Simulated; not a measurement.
BaTiO₃ under strain: Electric field gradients

The cell is a COD entry, relaxed with PBE at fixed cell and then changed (z compressed by 3 %, ions relaxed).

```
Ba Ti O
1.0
     3.99980    0.00000    0.00000
     0.00000    3.99980    0.00000
     0.00000    0.00000    3.89746
Ba Ti O
1 1 3
Direct
  0.00000 0.00000 0.00492
  0.50000 0.50000 0.50333
  0.50000 0.50000 0.00694
  0.50000 0.00000 0.50641
  0.00000 0.50000 0.50641
```

Atom numbers follow the list; atoms alike are taken as one site, whose name carries the number of the first.

Computed with an electronic-structure code: DFT, PBE, plane waves and PAW, scalar-relativistic, 420 eV cutoff, Γ-centred 8×8×8 k-points, Fermi–Dirac smearing 0.02 eV.

V_zz is the principal component of the electric field gradient with the largest magnitude, η = (V_xx − V_yy)/V_zz and C_Q = eQV_zz/h. ν_Q = 3|C_Q|/[2I(2I − 1)].

¹³⁵Ba: I = 3/2, Q = 153.0 mb; 47Ti: I = 5/2, Q = 302.0 mb; ¹⁷O: I = 5/2, Q = -25.58 mb. Nuclear quadrupole moments: year-2017 set (Pyykkö).

```json
{"site": "Ba", "atoms (order as listed)": "1", "first shell": "12 O at 2.79–2.83 Å", "C_Q (MHz)": "-0.873", "η": "0.00", "ν_Q (MHz)": "0.436"}
{"site": "Ti", "atoms (order as listed)": "2", "first shell": "6 O at 1.93–2.00 Å", "C_Q (MHz)": "-18.3", "η": "0.00", "ν_Q (MHz)": "2.75"}
{"site": "O3", "atoms (order as listed)": "3", "first shell": "2 Ti at 1.93–1.96 Å, angle 180°; also 4 Ba at 2.83 Å", "C_Q (MHz)": "-0.937", "η": "0.00", "ν_Q (MHz)": "0.141"}
{"site": "O4", "atoms (order as listed)": "4, 5", "first shell": "2 Ti at 2.00 Å, angle 179°; also 4 Ba at 2.79–2.80 Å", "C_Q (MHz)": "-1.68", "η": "0.31", "ν_Q (MHz)": "0.252"}
```

An axis of threefold or higher order runs through Ba, Ti and O3, so V_zz lies along it and η is zero. At O4 V_zz points along the line of its two bonds (within 1°).

Without spin–orbit coupling (the program notes it for Ba) the gradients can shift by some per cent, and by up to a factor of two, as the program warns. At this changed cell the PBE pressure is 7 GPa.

Run time: the run behind this (5 atoms in its input) took 50 s (wall time) on one thread of Intel Xeon Platinum 8488C (Sapphire Rapids), with a peak memory of 0.58 GiB. The command was `dft run input.yaml --threads 1 --pin off --max-ram 3072MiB --backend cpu --events-out ev --progress --plain --runs-dir out`. The host was shared, so the time is rough. The program was a development build.
